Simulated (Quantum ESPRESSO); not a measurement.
ScB:

```
Sc B
1.0
     2.70630    0.00000    0.00000
     0.00000    2.70630    0.00000
     0.00000    0.00000    3.53916
Sc B
1 1
Cartesian
  1.3531 1.3531 1.7696
  0.0000 0.0000 0.0000
```

The cell was built by a generator and needn't be a form met in nature.

| Property | Result |
| --- | --- |
| Program | Quantum ESPRESSO 7.5 |
| Task | relaxation of cell and atoms |
| Functional | PBE |
| Dispersion | rVV10 |
| Potentials or basis | GBRV 1.5 PBEsol |
| Cutoff | 612 eV |
| Density cutoff | 4898 eV |
| k mesh | 10 × 10 × 9 |
| Occupations | fermi-dirac, width 0.136 eV |
| Spin | no spin polarisation |

At the start: pressure 5.8 GPa; volume 12.96 Å³/atom.

Question: How do energy, volume and symmetry change on relaxing?

Answer: Over 16 steps the energy falls by 108.2 meV/atom and the volume is 13.78 Å³/atom (+6.4 %); space group Pm-3m (No. 221, to 0.05 Å).

The path:
| step | energy change (eV) | largest force (eV/Å) | pressure (GPa) | volume (Å³) |
| --- | --- | --- | --- | --- |
| 1 | 0.0000 | 0.0000 | 5.79 | 25.92 |
| 2 | -0.0236 | 0.0000 | 4.97 | 26.10 |
| 3 | -0.0640 | 0.0000 | 3.48 | 26.45 |
| 4 | -0.1098 | 0.0000 | 1.62 | 26.90 |
| 5 | -0.1501 | 0.0000 | -0.26 | 27.40 |
| 6 | -0.1784 | 0.0000 | -1.76 | 27.84 |
| 7 | -0.1950 | 0.0000 | -2.55 | 28.11 |
| 8 | -0.2050 | 0.0000 | -2.41 | 28.13 |
| 9 | -0.2128 | 0.0000 | -1.34 | 27.90 |
| 10 | -0.2162 | 0.0000 | 0.54 | 27.45 |
| 11 | -0.2163 | 0.0000 | 0.51 | 27.45 |
| 12 | -0.2163 | 0.0000 | 0.46 | 27.47 |
| 13 | -0.2164 | 0.0000 | 0.38 | 27.49 |
| 14 | -0.2164 | 0.0000 | 0.28 | 27.51 |
| 15 | -0.2165 | 0.0000 | 0.17 | 27.54 |
| 16 | -0.2165 | 0.0000 | 0.05 | 27.57 |

Final structure:
```xyz
2
Lattice="3.0106 0.0000 0.0000 0.0000 3.0106 0.0000 0.0000 0.0000 3.0418" Properties=species:S:1:pos:R:3 pbc="T T T"
Sc    1.5053    1.5053    1.5209
B     0.0000    0.0000    0.0000
```

Caveat: the potentials were made for another functional, which shifts forces and pressure; rVV10's parameter b was fitted to another functional; pairwise dispersion overbinds metals, which lowers pressure and volume.

The Quantum ESPRESSO run behind this (2 atoms in its input) took 3.5 min of wall time on one thread of Intel Xeon Platinum 8488C (Sapphire Rapids). The host was shared with other jobs, which can slow a run.
